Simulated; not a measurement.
Method: DFT PBE, scalar-relativistic, plane waves, PAW. All cells share a 420 eV cutoff and Γ-centred k meshes spaced at most about 0.3 Å⁻¹ (about 0.25 or finer for metals, 2π included). Cells run with spin keep no moment; the others have no spin polarisation.

All energies are static (0 K, no zero-point motion).

Question: Order these relaxed structures of MgNi3Te4 by energy, lowest first, with the energy over the lowest of them.
A.

```cif
data_structure
_symmetry_space_group_name_H-M 'P-43m'
_symmetry_Int_Tables_number 215
_cell_length_a 5.9125
_cell_length_b 5.9125
_cell_length_c 5.9125
_cell_angle_alpha 90.000
_cell_angle_beta 90.000
_cell_angle_gamma 90.000
_cell_volume 206.69
loop_
_atom_site_label
_atom_site_type_symbol
_atom_site_symmetry_multiplicity
_atom_site_Wyckoff_symbol
_atom_site_fract_x
_atom_site_fract_y
_atom_site_fract_z
_atom_site_occupancy
Mg1 Mg 1 a 0.00000 0.00000 0.00000 1
Ni1 Ni 3 c 0.00000 0.50000 0.50000 1
Te1 Te 4 e 0.27273 0.27273 0.72727 1
```

B.

```cif
data_structure
_symmetry_space_group_name_H-M 'P3m1'
_symmetry_Int_Tables_number 156
_cell_length_a 4.3552
_cell_length_b 4.3552
_cell_length_c 12.2192
_cell_angle_alpha 90.000
_cell_angle_beta 90.000
_cell_angle_gamma 120.000
_cell_volume 200.72
loop_
_atom_site_label
_atom_site_type_symbol
_atom_site_symmetry_multiplicity
_atom_site_Wyckoff_symbol
_atom_site_fract_x
_atom_site_fract_y
_atom_site_fract_z
_atom_site_occupancy
Mg1 Mg 1 a 0.00000 0.00000 0.25811 1
Ni1 Ni 1 c 0.66667 0.33333 0.95161 1
Ni2 Ni 1 c 0.66667 0.33333 0.52877 1
Ni3 Ni 1 a 0.00000 0.00000 0.71195 1
Te1 Te 1 c 0.66667 0.33333 0.16661 1
Te2 Te 1 c 0.66667 0.33333 0.73532 1
Te3 Te 1 a 0.00000 0.00000 0.49312 1
Te4 Te 1 a 0.00000 0.00000 0.92452 1
```

C.

```cif
data_structure
_symmetry_space_group_name_H-M 'P-3m1'
_symmetry_Int_Tables_number 164
_cell_length_a 4.1015
_cell_length_b 4.1015
_cell_length_c 11.2348
_cell_angle_alpha 90.000
_cell_angle_beta 90.000
_cell_angle_gamma 120.000
_cell_volume 163.68
loop_
_atom_site_label
_atom_site_type_symbol
_atom_site_symmetry_multiplicity
_atom_site_Wyckoff_symbol
_atom_site_fract_x
_atom_site_fract_y
_atom_site_fract_z
_atom_site_occupancy
Mg1 Mg 1 a 0.00000 0.00000 0.00000 1
Ni1 Ni 1 b 0.00000 0.00000 0.50000 1
Ni2 Ni 2 c 0.00000 0.00000 0.26184 1
Te1 Te 2 d 0.33333 0.66667 0.15631 1
Te2 Te 2 d 0.33333 0.66667 0.61132 1
```

Answer: C (0 meV/atom), B (62 meV/atom), A (83 meV/atom). Forms: C P-3m1; B P3m1; A P-43m. Counting Te atoms around Mg and Ni (those within 1.25 times the shortest such distance or 1.15 times the sum of covalent radii, 1.27 where that leaves under three; a slash parts the counts of unlike sites): C has Mg 6, Ni 6; B has Mg 4, Ni 4/5; A has Mg 4, Ni 4. All come from invented guesses. Shaken at random and relaxed again, C came back.

For metals, differences of a few meV/atom aren't resolved. These runs have no spin–orbit coupling, which can matter for Te. A magnetic state wasn't ruled out in cells without spin, among them P-3m1. Cells without such a test can be saddle points. Some candidate types were left out of the draw beforehand, so a known form may be missing.
